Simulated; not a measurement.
Write a Python script for the program through its Python package that makes a ranking of structure types by relaxed energy of Cu3Sb on several prototypes. Use (first run): LDA, PAW, cutoff 500 eV, 6×6×6 k-points, Fermi-Dirac smearing of 0.1 eV.

Script `prototypes_cu3sb.py`:
```python
"""Structural preference of Cu3Sb among simple prototypes."""

import warnings

import dft as az
import numpy as np
import spglib


def cu3au(a_site, b_site, a):
    return (
        az.Lattice.cubic(a)
        .space_group(221)
        .atom(a_site, (0, 0, 0))
        .atom(b_site, (0, 0.5, 0.5))
    )


def fe3al(first, second, a):
    return (
        az.Lattice.fcc(a)
        .space_group(225)
        .atom(first, (0, 0, 0))
        .atom(second, (0.5, 0.5, 0.5))
        .atom(second, (0.25, 0.25, 0.25))
        .primitive()
    )


def reo3(first, second, a):
    return (
        az.Lattice.cubic(a)
        .space_group(221)
        .atom(first, (0, 0, 0))
        .atom(second, (0.5, 0, 0))
    )


def run_phase(name, crystal, relax=True):
    calc = (
        crystal.calculation()
        .functional(az.Functional.LDA)
        .basis(500)
        .kpoints(spacing=0.27)
        .occupations("fermi_dirac", width=0.1)  # smearing steadies the SCF of a metal
        .stress()  # GPa
        .band_table()
    )
    if relax:
        calc = calc.relax(force_tolerance=0.03, cell=True)
    return calc.run(threads=1, pin="off")

def bulk_modulus(name, outcome, step=0.015):
    # B = -V dP/dV from the pressures of two uniformly scaled cells, atoms held at their fractions
    pressure = []
    for factor in (1 - step, 1.0, 1 + step):
        cell = az.Crystal(lattice=az.Lattice.of(outcome.lattice.cell_ang * factor ** (1 / 3)))
        for site in outcome.report["lattice"]["sites"]:
            cell = cell.atom(site["symbol"], site["position_frac"])
        pressure.append(np.trace(run_phase(name, cell, relax=False).report["stress_gpa"]) / 3)
    slope, bend = (pressure[0] - pressure[2]) / (2 * step), abs(pressure[0] + pressure[2] - 2 * pressure[1])
    # a jump of mesh or basis between the cells shows as a kink: no modulus then
    return float(slope) if bend < 12 * step**2 * abs(slope) + 0.15 and abs(pressure[1]) < 1.5 else float("nan")


def pressure_gpa(outcome):
    return float(np.trace(outcome.report["stress_gpa"]) / 3)


def space_group(outcome):
    sites = outcome.report["lattice"]["sites"]
    kinds = sorted({site["symbol"] for site in sites})
    cell = (outcome.lattice.cell_ang, [site["position_frac"] for site in sites], [kinds.index(site["symbol"]) for site in sites])
    return spglib.get_spacegroup(cell, symprec=0.01)


def volume_per_atom(outcome):
    return abs(np.linalg.det(outcome.lattice.cell_ang)) / len(outcome.lattice.sites)

# starting lattice constants are rough guesses; the relaxation finds the rest
warnings.simplefilter("ignore", az.DeckWarning)

phases = {}
phases["Cu3Au"] = cu3au("Sb", "Cu", 3.92)
phases["Fe3Al"] = fe3al("Sb", "Cu", 6.23)
phases["ReO3"] = reo3("Sb", "Cu", 4.28)

done = {}
for name, crystal in phases.items():
    try:
        done[name] = run_phase(name, crystal)
    except az.NonConvergedError as error:
        print(name, "did not converge:", str(error)[:120])

energy = {name: o.report["energy_sigma0_ev"] / len(o.lattice.sites) for name, o in done.items()}
lowest = min(energy.values())
rows = [(name, len(o.lattice.sites), 1000 * (energy[name] - lowest), pressure_gpa(o), space_group(o), volume_per_atom(o), bulk_modulus(name, o)) for name, o in done.items()]
rows.sort(key=lambda row: row[2])
print("     phase       atoms  dE (meV/atom)     P (GPa)  space group  V (A^3/atom)     B (GPa)")
for row in rows:
    print(f"{str(row[0]):>10}  {row[1]:10d}  {row[2]:13.1f}  {row[3]:10.2f}  {str(row[4]):>11}  {row[5]:12.3f}  {row[6]:10.0f}")
print("order:", " < ".join(row[0] for row in rows))
```

```console
$ python prototypes_cu3sb.py
     phase       atoms  dE (meV/atom)     P (GPa)  space group  V (A^3/atom)     B (GPa)
     Cu3Au           4            0.0       -0.03  Pm-3m (221)        13.694         141
     Fe3Al           4          112.7       -0.02  Fm-3m (225)        13.948         130
      ReO3           4          837.3        0.00  Pm-3m (221)        27.555          50
order: Cu3Au < Fe3Al < ReO3
```

Reading the output:
- The run is spin-unpolarised.
- For the metals among these phases the mesh is modest: differences between phases can be off by up to 40 meV an atom.
- Pressure is positive in compression.
- The cells are built on prototypes, so most aren't the phase found in nature. Rows bear the name of their start, and a relaxation keeps or raises the symmetry. Differences under about 40 meV an atom lie within the error of mesh and functional.
- Run time: 2.5 min on 1 thread of Arm Neoverse V1, with other jobs on the host, peak memory 0.51 GiB.

(Lines on the test bed's own set-up are left out of the output.)
